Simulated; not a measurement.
**Tl2S: phonons across the zone**

These are results of DFT PBE, scalar-relativistic, plane waves, PAW, not measurements. Cutoff 420 eV, 12×12×6 k-points (Γ-centred), Gaussian smearing of 0.01 eV. No spin polarisation. Phonons by linear response, acoustic sum rule imposed.

The cell, relaxed at this level:
```xyz
3
Lattice="4.2791 0.0000 0.0000 -2.1396 3.7058 0.0000 0.0000 0.0000 6.3652" Properties=species:S:1:pos:R:3 pbc="T T T"
Tl    2.1396    1.2353    4.7244
Tl    0.0000    2.4706    1.6408
S     0.0000    0.0000    0.0000
```

The cell has the anti-cadmium iodide type, in a space group that the part of the Crystallography Open Database at hand lists for this formula; it was reached from a generator's guess. Some empty bands missed the eigensolver's threshold. Spin–orbit coupling is left out, which matters for heavy elements. The q mesh is coarse, so values between its points are rough. No dispersion correction is applied, so modes and constants that involve weak contacts between layers, chains or molecules come out too soft.

Force constants from linear response on a 2×2×1 q mesh.

(1) Is the structure dynamically stable on the q mesh?

(2) Give the frequencies (cm⁻¹) at the zone-boundary points of high symmetry (interpolated where a point lies off the q mesh).

## Answers

(1) No: at q = (0.000, -0.500, 0.000) a mode is imaginary, 15i cm⁻¹.

(2)
```csv
point,q,frequencies
M,0.500 0.000 0.000,15i 32 39 42 54 66 109 135 201
K,0.333 0.333 0.000,16i 44 44 50 50 58 130 166 166
A,0.000 0.000 0.500,26 26 32 32 47 60 120 120 175
L,0.500 0.000 0.500,28 33 39 42 47 60 111 135 201
H,0.333 0.333 0.500,34 39 39 42 54 54 131 166 166
```

Cost: the PBE phonon run behind this took 43 s (wall time) on 3 threads of AMD EPYC 9R45 (Zen 5), with a peak memory of 1.4 GiB. The command was `dft run input.yaml --threads 3 --pin off --max-ram 7680MiB --backend cpu --events-out ev --progress --plain --runs-dir out`. The host was shared, and the program was a development build.
